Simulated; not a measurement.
All numbers below come from DFT PBE, scalar-relativistic, plane waves, PAW. All cells share a 420 eV cutoff and Γ-centred k meshes spaced at most about 0.3 Å⁻¹ (about 0.25 or finer for metals, 2π included). No spin polarisation.

Each guess is relaxed in cell and atoms at zero pressure, on a coarse mesh first where it starts far from rest and then on a converged one. The steps can't lower the symmetry of the start, but it can rise. Energies are static (0 K, no zero-point motion).

Two unrelaxed guesses for TaGeMo3:

A.

```yaml
crystal:
  lattice:
    - [4.28337, 0.00000, 0.00000]
    - [-2.14169, 3.70951, 0.00000]
    - [0.00000, 0.00000, 5.14091]
  atoms:
    - { symbol: Ta, position: [0.33333, 0.66667, 0.00000] }
    - { symbol: Ge, position: [0.00000, 0.00000, 0.50000] }
    - { symbol: Mo, position: [0.66667, 0.33333, 0.24892] }
    - { symbol: Mo, position: [0.66667, 0.33333, 0.75108] }
    - { symbol: Mo, position: [0.00000, 0.00000, 0.00000] }
```

B.

```yaml
crystal:
  lattice:
    - [4.20711, 0.00000, 0.00000]
    - [0.00000, 4.20711, 0.00000]
    - [0.00000, 0.00000, 4.20711]
  atoms:
    - { symbol: Ta, position: [0.00000, 0.00000, 0.00000] }
    - { symbol: Ge, position: [0.50000, 0.50000, 0.50000] }
    - { symbol: Mo, position: [0.50000, 0.50000, 0.00000] }
    - { symbol: Mo, position: [0.00000, 0.50000, 0.50000] }
    - { symbol: Mo, position: [0.50000, 0.00000, 0.50000] }
```

Question: Which guess leads to the lower structure, and by how much?

Answer: A ends lower, by 0.69 eV/atom. A: P-6m2 at 16.3 Å³/atom → P-6m2 at 18.0 Å³/atom; B: Pm-3m at 14.9 Å³/atom → Pm-3m (antiperovskite type) at 19.0 Å³/atom. Counting Mo or Ta atoms around Ge (for each partner element, those within 1.25 times its shortest distance or 1.15 times the sum of covalent radii, where it is the nearest in units of that sum or under 1.3; a plus sign parts groups by distance over the sum of covalent radii), the end of A has Ge 8+6 and the end of B has Ge 6. End of A. Conventional cell: a = 4.476 Å, c = 5.189 Å. Ta is surrounded by 3 Mo at 2.58 Å and 6 Mo at 2.93 Å; around Ge lie 2 Mo at 2.59 Å, 6 Mo at 2.86 Å and 6 Ta at 3.66 Å; Mo on a site of symmetry 3m has 1 Mo at 2.43 Å, 1 Mo at 2.76 Å, 3 Ge at 2.86 Å, 3 Ta at 2.93 Å and 3 Mo at 2.93 Å; 1 more site not described. End of B. Conventional cell: a = 4.560 Å. Ta is surrounded by 12 Mo at 3.22 Å; around Ge lie 6 Mo at 2.28 Å; around Mo lie 2 Ge at 2.28 Å, 4 Ta at 3.22 Å and 8 Mo at 3.22 Å.

Ends held by symmetry can be saddle points. Even the lowest of the cells shown lies +0.54 eV/atom against the elements. Spin–orbit coupling, which can matter for Ta, is left out. Some types were kept out of the candidates beforehand, so the set may lack a known form.
